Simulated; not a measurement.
**CdS: a prediction, then the measurements**

These are results of an electronic-structure code, DFT PBE, scalar-relativistic, plane waves, PAW, not measurements.

Settings: cutoff 420 eV, Γ-centred mesh 6×6×4 on the computed 4-atom cell, Gaussian smearing of 0.02 eV; no spin polarisation.

Relaxed structure:

```yaml
crystal:
  lattice:
    - [4.19772, 0.00000, 0.00000]
    - [-2.09886, 3.63533, 0.00000]
    - [0.00000, 0.00000, 6.82294]
  atoms:
    - { symbol: Cd, position: [0.33333, 0.66667, 0.00392] }
    - { symbol: Cd, position: [0.66667, 0.33333, 0.50392] }
    - { symbol: S, position: [0.33333, 0.66667, 0.38108] }
    - { symbol: S, position: [0.66667, 0.33333, 0.88108] }
```

| Property | Result |
| --- | --- |
| Space group | P6_3mc (No. 186) |
| Volume per atom | 26.03 Å³ |
| Formation energy from the elements' standard states (uncorrected) | -0.659 eV/atom |
| Kohn–Sham band gap | 1.11 eV, direct at Γ |
| Orbital (Löwdin) character of the top 1 eV of the valence band | S 3p 90 % |
| Orbital (Löwdin) character of the lowest 1 eV of the conduction band | Cd 5s 57 %, S 3p 22 %, S 3s 19 % |
| Electron masses at the edge by direction of the standard setting (m_e; one valley, along these axes only; no spin-orbit coupling) | x: 0.13; y: 0.13; z: 0.12 |
| Hole masses at the edge by direction of the standard setting (m_e; one valley, along these axes only; no spin-orbit coupling) | x: 1.7, 0.13; y: 1.7, 0.13; z: 1.8, 1.8 |
| Bulk modulus | 53 GPa |
| Its pressure derivative | 4.6 |
| Electronic dielectric constant xx, yy, zz (independent particles) | 6.4, 6.4, 6.5 |
| Bader charge by site (e) | Cd (2 in the cell) 0.86, S (2 in the cell) -0.86 |

**Against measurements.**

Measured lattice constant a of CdS: 4.1348 Å (300 K; a printed reference work (data compilation)). This calculation gives 4.198 Å (+1.5 %). Against the measured lattice constant c of CdS, 6.749 Å (300 K; a printed reference work (data compilation)), the calculated 6.823 Å is off by +1.1 %. The calculation is for 0 K without zero-point motion. Measured band gap of CdS: 2.58 eV (0 K; a printed reference work (textbook)). This calculation gives 1.11 eV (-1.47 eV). Kohn–Sham gaps of semilocal functionals fall short of measured ones as a rule.

The cell was reached from a generator's guess, though it ends in a space group that the part of the Crystallography Open Database at hand lists for this formula. Löwdin shares on free-atom orbitals overweight diffuse shells in the empty bands.

Cost: 4 of the runs behind this (inputs of 4 atoms) took 4 to 59 s of wall time each, on one thread of AMD EPYC 9R45 (Zen 5). For example: PBE cell relaxation (2 runs), 4 to 6.7 s each; PBE single point, 34 s. Launch command: `dft run input.yaml --threads 1 --pin off --max-ram 2560MiB --backend cpu --events-out ev --progress --plain --runs-dir out`. Each time covers all that its run computed. The hosts were shared, so the times are rough. The program was a development build.
